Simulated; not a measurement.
The calculation used DFT PBE, scalar-relativistic, plane waves, PAW. All cells share a 420 eV cutoff and Γ-centred k meshes spaced at most about 0.3 Å⁻¹ (about 0.25 or finer for metals, 2π included). No spin polarisation.

These are static total energies at zero pressure.

Question: Order these relaxed structures of Ga2SnO3 by energy, lowest first, with the energy over the lowest of them.
A.

```
Ga Sn O
1.0
     2.97103    1.71533    2.82300
    -2.97103    1.71533    2.82300
     0.00000   -3.43065    2.82300
Ga Sn O
2 1 3
Direct
  0.66039 0.66039 0.66039
  0.33961 0.33961 0.33961
  0.00000 0.00000 0.00000
  0.00000 0.50000 0.00000
  0.50000 0.00000 0.00000
  0.00000 0.00000 0.50000
```

B.

```
Ga Sn O
1.0
     2.95036    0.00000    0.00000
     0.00000    2.95036    0.00000
     0.00000    0.00000   11.27980
Ga Sn O
2 1 3
Direct
  0.00000 0.00000 0.92284
  0.50000 0.50000 0.66325
  0.50000 0.50000 0.18796
  0.00000 0.00000 0.62718
  0.00000 0.00000 0.27163
  0.50000 0.50000 0.82714
```

C.

```
Ga Sn O
1.0
     3.04826    0.00000    0.00000
    -1.52413    2.63987    0.00000
     0.00000    0.00000   12.85504
Ga Sn O
2 1 3
Direct
  0.33333 0.66667 0.10980
  0.66667 0.33333 0.89020
  0.00000 0.00000 0.50000
  0.33333 0.66667 0.83270
  0.66667 0.33333 0.16730
  0.00000 0.00000 0.00000
```

Answer: C (0 meV/atom), B (369 meV/atom), A (448 meV/atom). Forms: C P-3m1; B P4mm; A R-3m. Counting O atoms around Ga and Sn (those within 1.25 times the shortest such distance or 1.15 times the sum of covalent radii, 1.27 where that leaves under three; a plus sign parts nearer from farther groups; the shortest distance is added where it exceeds 1.18 times the sum of covalent radii; a slash parts the counts of unlike sites): C has Ga 3+3, Sn 6+6 from 4.6 Å; B has Ga 4 from 2.3 Å/1+4, Sn 4; A has Ga 3 from 2.3 Å, Sn 6. All come from invented guesses.

Weakly bound directions are ill-defined at this level, which has no dispersion term (P-3m1, P4mm), and this can change margins and order among such cells. Cells relaxed within their symmetry can be saddle points. Some types were kept out of the candidates beforehand, so the set may lack a known form.
